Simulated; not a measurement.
Theory: DFT PBE, scalar-relativistic, plane waves, PAW. Cutoff 420 eV, Γ-centred meshes of about 0.25 Å⁻¹ or finer for metals and 0.3 Å⁻¹ for insulators (2π included), Gaussian smearing. No spin polarisation.

All energies are static (0 K, no zero-point motion).

Two relaxed structures of Al2Pt:

A.

Space group I4/mcm (No. 140). a = 6.077 Å, b = 6.077 Å, c = 5.342 Å, α = 90.00°, β = 90.00°, γ = 90.00°
```tsv
atom	site	symmetry	x	y	z
Al	8h	m.2m	0.1600	0.6600	0.0000
Pt	4a	422	0.0000	0.0000	0.2500
```

B.

Space group I4/mmm (No. 139). a = 3.413 Å, b = 3.413 Å, c = 7.903 Å, α = 90.00°, β = 90.00°, γ = 90.00°
| atom | site | symmetry | x | y | z |
| --- | --- | --- | --- | --- | --- |
| Al | 4e | 4mm | 0.5000 | 0.5000 | 0.1624 |
| Pt | 2a | 4/mmm | 0.0000 | 0.0000 | 0.0000 |

Question: Which is lower in energy, and by how much?

Answer: B is lower, by 29 meV/atom. A has space group I4/mcm (No. 140), 16.4 Å³/atom and no gap on its mesh; B has space group I4/mmm (No. 139), 15.3 Å³/atom and no gap. Counting all near atoms (those within 1.25 times the shortest distance at each site; a plus sign parts nearer from farther groups), A has Al 5+10, Pt 10 and B has Al 10, Pt 10. The denser one is the lower, and pressure would at first widen the difference. Both come from trial cells of a structure search, whose lowest cell (fluorite type, Fm-3m, 17.5 Å³/atom) lies 172 meV/atom below the lower of the two. The part of the Crystallography Open Database at hand lists Al2Pt in space group No. 225, which no cell shown has.

The k mesh leaves some 4 meV/atom of noise in the energy of each metallic cell. Spin–orbit coupling, which can matter for Pt, is left out. Cells relaxed within their symmetry can be saddle points. Some candidate types were left out of the draw beforehand, so a known form may be missing.

Run times: 3 of the runs behind this (PBE cell relaxation; inputs of 3 to 6 atoms) took 3.5 to 15 s of wall time each, on one thread of AMD EPYC 9R45 (Zen 5). Launch command: `dft run input.yaml --threads 1 --pin off --max-ram 2560MiB --backend cpu --events-out ev --progress --plain --runs-dir out`. The hosts were shared, and the program was a development build.
